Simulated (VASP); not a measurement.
# WO₃: screened Coulomb integrals of an active space by constrained RPA

WO₃, molecule in box, 4 atoms in the cell. PBE, constrained RPA for the effective Coulomb interaction; PAW potentials O_GW, W_sv_GW (PBE set).

Target states: HOMO and LUMO; Empty bands asked for: 320; Cutoff of the response function (eV): 180.

## Input

INCAR.step1:
```
ENCUT = 420
PREC = Accurate
ISMEAR = -1
SIGMA = 0.02
LASPH = True
EDIFF = 1E-7
GGA = PE
ALGO = Normal
NELM = 150
LWAVE = True
LCHARG = False
```

INCAR.step2, as INCAR.step1 but for:
```
- ALGO = Normal
- NELM = 150
+ ALGO = Exact
+ NELM = 1
+ NBANDS = 336
+ LOPTICS = True
```

INCAR.step3:
```
ENCUT = 420
PREC = Accurate
ISMEAR = -1
SIGMA = 0.02
LASPH = True
GGA = PE
ALGO = CRPA
NBANDS = 336
ENCUTGW = 180
PRECFOCK = Fast
LOCALIZED_BASIS = BLOCH
LWAVE = False
LCHARG = False
NCRPA_BANDS = 16 17
NTARGET_STATES = 16 17
```

KPOINTS:
```
k-points
0
Gamma
  1 1 1
```

POSCAR:
```
WO3
1.0
    7.4800000000      0.0000000000      0.0000000000
    0.0000000000      8.2400000000      0.0000000000
    0.0000000000      0.0000000000      8.6300000000
O W
3 1
Direct
    0.4241644400      0.5347208800      0.6524507500
    0.5991911800      0.3637864100      0.4219872600
    0.4008088200      0.6362135900      0.3475492500
    0.4069318100      0.4681068000      0.4647103200
```

Commands (each step's output is kept before the next begins):
```
cat potpaw_PBE.64/O_GW/POTCAR potpaw_PBE.64/W_sv_GW/POTCAR > POTCAR
cp INCAR.step1 INCAR
mpirun -np 4 vasp_std > vasp.out
cp INCAR.step2 INCAR
mpirun -np 4 vasp_std > vasp.out
cp INCAR.step3 INCAR
mpirun -np 4 vasp_std > vasp.out
```

## Result

- Screened Coulomb integral, mean over all pairs of target states (eV): 7.01
- Bare Coulomb integral, mean over all pairs (eV): 8.88
- Screened exchange between different states, mean (eV): 0.05
- Bare exchange between different states, mean (eV): 0.06

Target levels:

| Band | Energy (eV) | Occupation |
|---|---|---|
| 16 | -6.45 | 1.00 |
| 17 | -4.62 | 0.00 |

Screened density-density integrals (eV):

| Band | 16 | 17 |
|---|---|---|
| 16 | 7.80 | 6.36 |
| 17 | 6.36 | 7.51 |

Screened exchange integrals (eV):

| Band | 16 | 17 |
|---|---|---|
| 16 | 7.80 | 0.05 |
| 17 | 0.05 | 7.51 |

Bare density-density integrals (eV):

| Band | 16 | 17 |
|---|---|---|
| 16 | 10.90 | 7.20 |
| 17 | 7.20 | 10.21 |

VASP 6.6.1 took 2263 s on 4 cores (Intel Xeon Platinum 8375C @ 2.90GHz (Ice Lake)), a shared host.
